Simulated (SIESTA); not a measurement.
## HgO under changes of volume

One of the cells (13.980 Å³/atom); the others are scaled copies at fixed shape and fractional positions:

```
Hg O
1.0
     3.03511    0.00000    0.00000
     0.00000    3.03511    0.00000
     0.00000    0.00000    3.03511
Hg O
1 1
Cartesian
  0.0000 0.0000 0.0000
  1.5176 1.5176 1.5176
```

The cell was built by a generator and needn't be a form met in nature.

* Program: SIESTA 5.4.2
* Functional: RPBE
* Potentials or basis: PseudoDojo 0.4 standard (PBE files)
* Basis: DZP (energy shift 0.002 Ry)
* Grid cutoff: 800 Ry
* Energy shift: 0.002 Ry
* k mesh: 6 × 6 × 6
* Occupations: fermi-dirac, width 0.05 eV
* Spin: no spin polarisation

```tsv
volume (Å³/atom)	energy over the lowest point (meV/atom)	pressure (GPa)
13.141	22.34	8.8
13.420	9.75	5.8
13.700	?	?
13.980	0.00	0.0
14.259	1.68	-1.9
14.539	6.87	-4.0
14.818	15.61	-5.9
```

Problem. What does the run at 13.700 Å³/atom give?

Solution. Energy over the lowest point 2.32 meV/atom; pressure 2.8 GPa.

Worked out: A Birch-Murnaghan fit of order 3 (a polynomial in V^(-2/3)) to the other rows has its minimum at 14.00 Å³/atom with B0 = V·E''(V) = 118 GPa and B' = 5.0. It gives 2.52 meV/atom at 13.700 Å³/atom, against the run's 2.32, and -dE/dV = 2.8 GPa, against 2.8.

Energies are extrapolated to zero smearing.

Caveats: semicore shells carry a single zeta, which can move pressures by several GPa and volumes by a few percent; the potentials were made for another functional, which shifts forces and pressure; the basis of atomic orbitals isn't converged, which shifts pressures, moduli and gaps.

Run times: 7 timed runs behind this (RPBE single point; inputs of 2 atoms) took 15 to 17 s of wall time each (median 17 s), on one thread of Arm Neoverse V1. Launch command of the longest: `siesta HgO.fdf > HgO.out 2>&1`. The hosts were shared with other jobs, which can slow a run.
